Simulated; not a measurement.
Input

```yaml
crystal:
  lattice:
    - [0.0, 4.3217002875, 4.3217002875]
    - [4.3217002875, 0.0, 4.3217002875]
    - [4.3217002875, 4.3217002875, 0.0]
  atoms:
    - { symbol: Yb, position: [0.125, 0.125, 0.125] }
    - { symbol: Yb, position: [0.875, 0.875, 0.875] }
hamiltonian:
  xc: pbe
  pseudopotentials:
    kind: paw
    paw:
      Yb: "pseudopotentials/Yb.paw"
basis:
  ecutwfc: 420
  fft_grid_basis: typed
kpoints:
  mp_grid: { grid: [11, 11, 11], shift: [0, 0, 0] }
magnetization:
  spin_polarized: false
scf:
  occupations: { method: fermi_dirac, width: 0.1 }
```

and its output:

```
band count auto-derived: 30 (N_el = 48.0; filled up to band 24; 29 by the electrons, moments and atoms)
Engine: dft, x86_64-unknown-linux-gnu
Pseudopotentials: kind: paw
Pseudopotential: Yb, paw, valence charge 24, recommended cutoff 420 eV (normal) 
Functional definition: PBE
  parameter kappa = 0.804
  parameter beta = 0.06672455060314922
  exchange = pbe_x(kappa = kappa, mu = beta*pi^2/3)
  correlation = pbe_c(beta = beta)
Crystal: 2 atoms, lattice volume = 161.434 Å³
Basis set: ecut = 420 eV, 3143 PW (Γ)
Bands: 30, of which v1, the nominal top of the filled ones, is band 24 counted from 1 (23 counted from 0)
Symmetry: 48 space group operations
Space group: Fd-3m (ITA 227), of the structure as read, at distance tolerance 5.4e-5 Å
k-points: 56 of 1331
Non-local potential: Yb, projectors of the file, l = 0: 3, l = 1: 2, l = 2: 2, l = 3: 3
PAW form: soft (Blöchl's): semilocal exchange-correlation on the pseudo side does not see the compensation charge
PAW one-centre angular grid: Yb, 590 points (default); XC on 64 Gauss nodes
Initial density: superposition of atomic densities (neutral atoms: chi_scale 0, normalization atom), corrected by the library's trained network
Initial wavefunctions: pseudopotential atomic-orbital guess
Functional: x = pbe(κ = 0.804, μ = 0.2195149727645171), c = pbe(β = 0.06672455060314922)
SCF iter   1: F=—  HF=-27587.824384 eV  |F-HF|=—  |Δ(HF+E_count)|=         —  Δρ=5.51e-3  dr2=4.31e-2  ethr=1.77e-3  ⟨swp⟩=4.8  Hψ=6166  notcnv=0
SCF iter   2: F=—  HF=-27588.068591 eV  |F-HF|=—  |Δ(HF+E_count)|=   2.44e-1  Δρ=6.15e-2  dr2=5.65e0  ethr=8.98e-5  ⟨swp⟩=3.0  Hψ=4846  notcnv=0
SCF iter   3: F=—  HF=-27587.793242 eV  |F-HF|=—  |Δ(HF+E_count)|=   2.75e-1  Δρ=1.74e-3  dr2=4.58e-3  ethr=8.98e-5  ⟨swp⟩=2.6  Hψ=4250  notcnv=0
SCF iter   4: F=—  HF=-27587.797081 eV  |F-HF|=—  |Δ(HF+E_count)|=   3.84e-3  Δρ=3.88e-3  dr2=2.18e-2  ethr=9.55e-6  ⟨swp⟩=2.0  Hψ=2606  notcnv=0  recentre
SCF iter   5: F=—  HF=-27587.793589 eV  |F-HF|=—  |Δ(HF+E_count)|=   3.49e-3  Δρ=8.69e-4  dr2=1.17e-3  ethr=9.55e-6  ⟨swp⟩=2.0  Hψ=2470  notcnv=0
SCF iter   6: F=—  HF=-27587.793445 eV  |F-HF|=—  |Δ(HF+E_count)|=   1.44e-4  Δρ=5.24e-4  dr2=4.18e-4  ethr=2.45e-6  ⟨swp⟩=1.1  Hψ=1688  notcnv=0
SCF iter   7: F=—  HF=-27587.793411 eV  |F-HF|=—  |Δ(HF+E_count)|=   3.42e-5  Δρ=1.99e-4  dr2=6.07e-5  ethr=8.70e-7  ⟨swp⟩=1.0  Hψ=1681  notcnv=0
SCF iter   8: F=—  HF=-27587.793471 eV  |F-HF|=—  |Δ(HF+E_count)|=   6.05e-5  Δρ=1.05e-4  dr2=1.77e-5  ethr=1.26e-7  ⟨swp⟩=1.0  Hψ=1680  notcnv=0
SCF iter   9: F=—  HF=-27587.793470 eV  |F-HF|=—  |Δ(HF+E_count)|=   1.49e-6  Δρ=3.43e-5  dr2=1.99e-6  ethr=3.69e-8  ⟨swp⟩=1.0  Hψ=1680  notcnv=0
SCF iter  10: F=—  HF=-27587.793470 eV  |F-HF|=—  |Δ(HF+E_count)|=   1.21e-7  Δρ=1.44e-5  dr2=3.87e-7  ethr=4.15e-9  ⟨swp⟩=1.0  Hψ=1680  notcnv=0
SCF iter  11: F=-27587.793470 eV  HF=-27587.793470 eV  |F-HF|=3.06e-8  |Δ(HF+E_count)|=   1.67e-9  Δρ=2.19e-6  dr2=4.72e-9  ethr=2.08e-10  ⟨swp⟩=1.8  Hψ=5159  notcnv=0
SCF 1 converged in 11 iterations: F = -27587.793470 eV  dr2 = 4.72e-9
SCF converged after 11 iterations
Free energy (F): -27587.793470 eV
Harris-Foulkes:  -27587.793470 eV  (|F-HF|=3.06e-8)
Internal energy: -27587.643913 eV  (E = F + TS)
E sigma→0 (E₀):  -27587.718692 eV
Entropy (-TS):   -0.149557 eV (-74.778 meV/atom)
Fermi energy:    3.529296 eV
--- Per-component energies (eV) ---
  E_band       = -357.533921
  E_kinetic    = 692.100275
  E_local      = -16405.003184  (includes V_loc(G=0)·N_el)
  E_nonlocal   = 1129.066867
  E_hartree    = 7206.494870
  E_xc         = -317.201422
  E_vxc        = -394.198393  (∫ρ·V_xc dr)
  E_paw        = -14723.937024  (= ΣΔE_a)
  E_vpaw       = 207.501658  (= ΣTr[D̂ρ^β])
  E_aug_tail   = 0.000005  (compensation charges beyond the density's cutoff)
  E_ewald      = -5169.164301
  E_smearing   = -0.149557  (= −TS)
  E_closure    = 0.000000  (closes the sum)
  Σ components = -27587.793470   (vs F -27587.793470, Δ=0.00e0)
```

Command:

```sh
dft run input.yaml --threads 1 --pin off --max-ram 3584MiB --backend cpu --events-out ev --progress --plain --runs-dir out
```

On 1 thread of Intel(R) Xeon(R) Platinum 8259CL CPU @ 2.50GHz (Skylake/Cascade Lake) (shared host) this took about 20 s of wall time and 19 s of CPU time.
